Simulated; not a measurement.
## Guessed and relaxed cells of Mg₂ZnS₃

This trial cell of Mg₂ZnS₃ was written down by chemical analogy (R3m, No. 160). Its size is a guess.

POSCAR.start

```
Mg Zn S
1.0
     1.87500    1.08253    9.36667
    -1.87500    1.08253    9.36667
     0.00000   -2.16506    9.36667
Mg Zn S
2 1 3
Direct
  0.61270 0.61270 0.61270
  0.83700 0.83700 0.83700
  0.36570 0.36570 0.36570
  0.00000 0.00000 0.00000
  0.44970 0.44970 0.44970
  0.22480 0.22480 0.22480
```

Theory: DFT PBE, scalar-relativistic, plane waves, PAW. Cutoff 420 eV, Gaussian smearing, Γ-centred meshes. Cell and atoms relax first on a coarse mesh, the cell is then made exact in the group found at 0.06 to 0.08 Å, and last on a converged mesh; the steps can't lower the symmetry of their start. No spin polarisation.

POSCAR.end

```
Mg Zn S
1.0
     1.88826    1.09019    9.30730
    -1.88826    1.09019    9.30730
     0.00000   -2.18038    9.30730
Mg Zn S
2 1 3
Direct
  0.60434 0.60434 0.60434
  0.82883 0.82883 0.82883
  0.37445 0.37445 0.37445
  0.00203 0.00203 0.00203
  0.45441 0.45441 0.45441
  0.22584 0.22584 0.22584
```

The symmetry stays R3m (No. 160). The volume per atom grows by 0.8 %, from 19.0 to 19.2 Å³. The shortest distance goes from 2.35 Å (Zn–S) to 2.23 Å (Zn–S).

| Quantity | Value |
| --- | --- |
| Volume per atom | 19.16 Å³ |
| Density | 3.04 g/cm³ |
| Formation energy | −1.154 eV/atom |
| Gap on the 12×12×12 mesh of the 6-atom cell | 2.06 eV |

Energies over the elements count from the elements' standard structures at the same level, with no fitted energy shifts.

The last run used Gaussian smearing of 0.02 eV. Kohn–Sham gaps at this level usually fall short of measured ones. The reference form of S is held partly by dispersion forces, which this level lacks. A later test with randomly moved atoms ended 2 meV/atom lower, in Cm at a loose tolerance, which is no clear verdict on its stability. Another cell of the same search, in Cmc2_1, lies 72 meV/atom lower, so this cell isn't the stable form at this level.

Cost: 3 of the runs behind this (PBE cell relaxation; inputs of 6 to 12 atoms) took 21 s to 3.4 min of wall time each, on one thread of Intel Xeon Platinum 8375C (Ice Lake). Launch command: `dft run input.yaml --threads 1 --pin off --max-ram 2560MiB --backend cpu --events-out ev --progress --plain --runs-dir out`. The hosts were shared with other jobs. The program was a development build.
